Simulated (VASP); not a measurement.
Write the native input for VASP 6.6.1 that does the following.

| Quantity | Value |
| --- | --- |
| Task | single point |
| Functional | LDA |
| Potentials or basis | VASP PAW LDA potentials, release 64 (Ce) |
| Cutoff | 520 eV |
| k mesh | 14 × 14 × 14 |
| Occupations | fermi-dirac, width 0.05 eV |
| Spin | collinear spin, typed start |
| Starting moments | [1.0] μB |
| Dipole correction | no |
| Further INCAR settings | ALGO = Normal; EDIFF = 1e-07; NBANDS = 16 |

The structure of Ce lies in POSCAR:

```
Ce
1.0
   -1.8980385343      1.8980385343      1.8980385343
    1.8980385343     -1.8980385343      1.8980385343
    1.8980385343      1.8980385343     -1.8980385343
Ce
1
Direct
    0.0000000000      0.0000000000      0.0000000000
```

This isn't the form of Ce at room conditions, which is fcc.

The input as run:

INCAR

```
PREC = Accurate
ENCUT = 520
EDIFF = 1E-7
ISMEAR = -1
SIGMA = 0.05
LREAL = F
LASPH = T
NELM = 150
ALGO = Normal
ISIF = 2
LWAVE = F
LCHARG = T
ISPIN = 2
MAGMOM = 1
LORBIT = 11
LMAXMIX = 6
GGA = CA
LELF = T
LVHAR = T
NBANDS = 16
```

KPOINTS

```
regular mesh
0
Gamma
  14 14 14
```

Potentials or basis: VASP PAW LDA potentials, release 64 (Ce).

Command:

```console
$ cat potpaw_LDA.64/Ce/POTCAR > POTCAR
$ mpirun -np 1 vasp_std > vasp.out
```

Results of the run:

```json
{
  "Pressure": "-5.8 GPa",
  "Band gap on the k mesh": "none (metal or under the smearing width)",
  "Net moment": "0.00 μB per cell",
  "Valence electrons inside the program's atomic spheres": "Ce 9.90"
}
```

Caveat: the magnetic or orbital state may not be the lowest; spin-orbit coupling is left out, which moves the levels of the heavy elements.

Run time: 47 s on 1 thread of Intel(R) Xeon(R) 6975P-C (Granite Rapids), with other jobs on the host, peak memory 0.2 GiB.
